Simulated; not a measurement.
The calculation used an electronic-structure code, DFT PBE, scalar-relativistic, plane waves, PAW, and for the lanthanide a 4f-in-core norm-conserving potential. All cells share a 770 eV cutoff and Γ-centred k meshes spaced at most about 0.3 Å⁻¹ (about 0.25 or finer for metals, 2π included). No spin polarisation.

Temperature and zero-point effects are left out.

**Question.** Order these relaxed structures of Er4Cl by energy, lowest first, with the energy over the lowest of them.
A.

```
Er Cl
1.0
    -3.31305    3.31305    3.31305
     3.31305   -3.31305    3.31305
     3.31305    3.31305   -3.31305
Er Cl
4 1
Direct
  0.50000 0.50000 0.50000
  0.50000 0.00000 0.00000
  0.00000 0.00000 0.50000
  0.00000 0.50000 0.00000
  0.00000 0.00000 0.00000
```

B.

```
Er Cl
1.0
     5.19099    0.00000    0.00000
     0.00000    5.19099    0.00000
     0.00000    0.00000    5.19099
Er Cl
4 1
Cartesian
  0.0000 0.0000 0.0000
  2.5955 2.5955 0.0000
  2.5955 0.0000 2.5955
  0.0000 2.5955 2.5955
  2.5955 2.5955 2.5955
```

**Answer.** B (0 meV/atom), A (578 meV/atom). Forms: B Pm-3m; A Im-3m. Counting Er atoms around Cl (those within 1.25 times the shortest such distance or 1.15 times the sum of covalent radii, 1.27 where that leaves under three): B has Cl 6; A has Cl 8. Both come from invented guesses.

Cells relaxed within their symmetry can be saddle points. Some types were kept out of the candidates beforehand, so the set may lack a known form.

The lanthanide is trivalent by construction, without f bands, f moments or other valences.
